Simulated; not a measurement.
**FeNiGe, a known structure type with other elements, at an estimated volume**

```
CELL_PARAMETERS angstrom
0.00000 3.52926 0.00000
4.79442 -1.76463 0.00000
-1.09225 1.76463 -4.81083
ATOMIC_POSITIONS crystal
Fe 0.19929 0.80653 0.40795
Fe 0.80071 0.19347 0.59205
Ni 0.44050 0.65864 0.77764
Ni 0.55950 0.34136 0.22236
Ge 0.15497 0.11527 0.80533
Ge 0.84503 0.88473 0.19467
```

Method: PBE, with U = 7.17 eV and J = 0.56 eV on Fe d (all-electron-ortho-atomic projectors), spin-orbit coupling; PAW, plane waves to 420 eV, 6×6×6 Γ-centred mesh, gaussian occupations (width 0.0793 eV), atoms fixed.

The state carries no moments; the state need not be the lowest.

**Question.** Give the Bader charges.

**Answer.** Bader charges in e: Fe -0.09, Ni +0.07, Ge +0.02. In the mean Ni gives up most and Fe takes most.

**Question.** Which atom feels the largest force, and which way?

**Answer.** The largest is on Ge5 (and as large on other atoms): 4.40 eV/Å, components (0.48, 0.00, -4.38). It makes 117° with the line to a nearest neighbour, Fe2 at 2.13 Å.

**Question.** Is there a gap?

**Answer.** It is a metal, with about 3.2 states/eV a cell as the mean within 0.25 eV of the Fermi level, mostly Ni d (53 %), Fe d (18 %) and Ge p (18 %).

**Question.** What does the stress say?

**Answer.** The pressure is 14.9 GPa (compression positive), so with the atoms held at these fractions the cell would first expand; the forces are large, so a full relaxation may end otherwise. The principal stresses -2.6, 20.2, 27.2 GPa differ, so its shape would change too.

Origin: a known structure type with other elements, at an estimated volume, so it need not be a known compound. Caveats: the state breaks the symmetry of the cell; started without moments under time reversal, so no moment could form; the k mesh is coarse if the cell is a metal; atoms or cell far from equilibrium.

It took 18 min on 2 threads of AMD EPYC 7R43 64-Core Processor (Zen 3), with other jobs on the host, peak memory 2.9 GiB, starting from a saved density. The time holds forces, stress, Bader, DOS, bands, ELF.
